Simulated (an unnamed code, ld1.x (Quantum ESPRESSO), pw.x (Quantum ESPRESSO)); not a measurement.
# K (Z = 19): does the TM potential hold in the solid?

potassium, norm-conserving Troullier–Martins (Kleinman–Bylander form), made with ld1.x (Quantum ESPRESSO) 7.5 (PBE, scalar-relativistic). Core [Ar], reference 4s1 4p0. Waves: 4s (bound): rc 5.16 bohr; 4p (bound, empty): rc 4.42 bohr; 3d channel at 0.15 Ry: rc 4.60 bohr. Local part: all-electron potential smoothed inside 3.38 bohr (lloc = -1). Core correction: none.

Atomic tests: cutoffs needed: 6 Ry and 6 Ry (the cutoffs (Ry, on a coarse ladder) from which the occupation-weighted sum of valence levels, in a spherical-Bessel basis at the reference potential, stays within 10 and 1 mRy of its value at 400 Ry); ghost test: no extra level below or beside the all-electron valence levels (s, p, d, f tested) (spherical-Bessel basis up to 400 Ry, 20 bohr box); largest excitation error: +63 meV (all-electron minus pseudo) for 4s0 4p1, out of 2 test configurations.

Crystal test: fcc K in pw.x 7.5, no spin, 9³ k-points, Fermi–Dirac smearing 0.01 Ry, cutoffs 35/140 Ry. The reference is all-electron LAPW (unnamed code) with the same functional, mesh and smearing; V0 and B0 come from Birch–Murnaghan fits to the pressures at five volumes. Errors are pseudo minus all-electron; Δ is the rms difference of the E(V) curves that follow from these fits, minima aligned, over ±6 % about the mean V0. Mesh and smearing are coarse, so the numbers serve the comparison and aren't converged zero-temperature values; the lattice is a test structure that the element need not adopt.

```json
{"V (Å³/atom)": "70.778", "P all-electron (GPa)": "0.19", "P pseudo (GPa)": "0.27"}
{"V (Å³/atom)": "72.640", "P all-electron (GPa)": "0.09", "P pseudo (GPa)": "0.17"}
{"V (Å³/atom)": "74.503", "P all-electron (GPa)": "-0.01", "P pseudo (GPa)": "0.08"}
{"V (Å³/atom)": "76.366", "P all-electron (GPa)": "-0.09", "P pseudo (GPa)": "0.01"}
{"V (Å³/atom)": "78.228", "P all-electron (GPa)": "-0.16", "P pseudo (GPa)": "-0.07"}
```

All-electron: a0 = 6.675 Å (V0 = 74.37 Å³/atom), B0 = 3.5 GPa.

Pseudopotential: mean pressure error (GPa): +0.09; a0 (Å): 6.739; a0 error (%): +0.95; B0 error (%): -12.2; Δ (meV/atom): 1.5. The largest radius (5.16 bohr) exceeds half the bond length (4.46 bohr), so the spheres overlap, which is one possible source of error among others. This is a poor potential for the solid. The logarithmic derivative shows an extra or strongly shifted pseudo pole above the reference energy (s near 0.41 Ry).

Q: At the middle volume, how do free energy and pressure move when the wave cutoff is lowered (ecutrho kept at four times it)?

A:

| cutoff (Ry) | shift of F (meV/atom) | shift of P (GPa) |
| --- | --- | --- |
| 16 | +0.0 | +0.00 |
| 21 | +0.0 | +0.00 |
| 28 | +0.0 | +0.00 |

The run at the middle volume (35 k-points, 12 iterations) took about 8.3 s on one core of a shared host (Neoverse-V2, 96 threads, 742 GiB, load 52).
